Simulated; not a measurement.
**ScAg: start and end of a relaxation**

The cell of ScAg is invented: random cell by space group and Wyckoff sites (Fd-3m, No. 227). Lengths were set from tabulated atomic sizes, so they are only a guess.

start.cif

```cif
data_structure
_symmetry_space_group_name_H-M 'P 1'
_symmetry_Int_Tables_number 1
_cell_length_a 5.0706
_cell_length_b 5.0706
_cell_length_c 5.0706
_cell_angle_alpha 60.000
_cell_angle_beta 60.000
_cell_angle_gamma 60.000
_cell_volume 92.18
loop_
_atom_site_label
_atom_site_type_symbol
_atom_site_fract_x
_atom_site_fract_y
_atom_site_fract_z
_atom_site_occupancy
Sc1 Sc 0.75000 0.75000 0.75000 1
Sc2 Sc 0.50000 0.50000 0.50000 1
Ag1 Ag 0.00000 0.00000 0.00000 1
Ag2 Ag 0.25000 0.25000 0.25000 1
```

Theory: DFT PBE, scalar-relativistic, plane waves, PAW. Cutoff 420 eV, Gaussian smearing, Γ-centred meshes. Cell and atoms relax first on a coarse mesh, the cell is then made exact in the group found at 0.06 to 0.08 Å, and last on a converged mesh; the steps can't lower the symmetry of their start. No spin polarisation.

end.cif

```cif
data_structure
_symmetry_space_group_name_H-M 'P 1'
_symmetry_Int_Tables_number 1
_cell_length_a 4.7675
_cell_length_b 4.7675
_cell_length_c 4.7675
_cell_angle_alpha 60.000
_cell_angle_beta 60.000
_cell_angle_gamma 60.000
_cell_volume 76.62
loop_
_atom_site_label
_atom_site_type_symbol
_atom_site_fract_x
_atom_site_fract_y
_atom_site_fract_z
_atom_site_occupancy
Sc1 Sc 0.75000 0.75000 0.75000 1
Sc2 Sc 0.50000 0.50000 0.50000 1
Ag1 Ag 0.00000 0.00000 0.00000 1
Ag2 Ag 0.25000 0.25000 0.25000 1
```

The symmetry stays Fd-3m (No. 227). The end has the NaTl (B32) type. The volume per atom shrinks by 16.9 %, from 23.0 to 19.2 Å³. The shortest distance goes from 3.11 Å (Sc–Ag, Ag–Ag and Sc–Sc) to 2.92 Å (Sc–Ag, Ag–Ag and Sc–Sc).

* Volume per atom: 19.16 Å³
* Density: 6.62 g/cm³
* Energy over the elements: −0.145 eV/atom
* Gap on the 10×10×10 mesh of the 4-atom cell: 0.08 eV

The zero of energy is the elements' standard structures at the same level; no fitted shifts are applied.

The last run used Gaussian smearing of 0.01 eV. Kohn–Sham gaps at this level usually fall short of measured ones. Small gaps are read on the mesh alone, and bands can cross between its points. A structure relaxed within its symmetry needn't be a true minimum. Another cell of the same search, in Pm-3m, lies 146 meV/atom lower, so this cell isn't the stable form at this level.

Timing: 3 of the runs behind this (PBE cell relaxation; inputs of 2 to 4 atoms) needed 6.8 to 17 s of wall time each, on one thread of Intel Xeon Platinum 8488C (Sapphire Rapids). Launch command: `dft run input.yaml --threads 1 --pin off --max-ram 2560MiB --backend cpu --events-out ev --progress --plain --runs-dir out`. The hosts were shared, so the times are rough. The program was a development build.
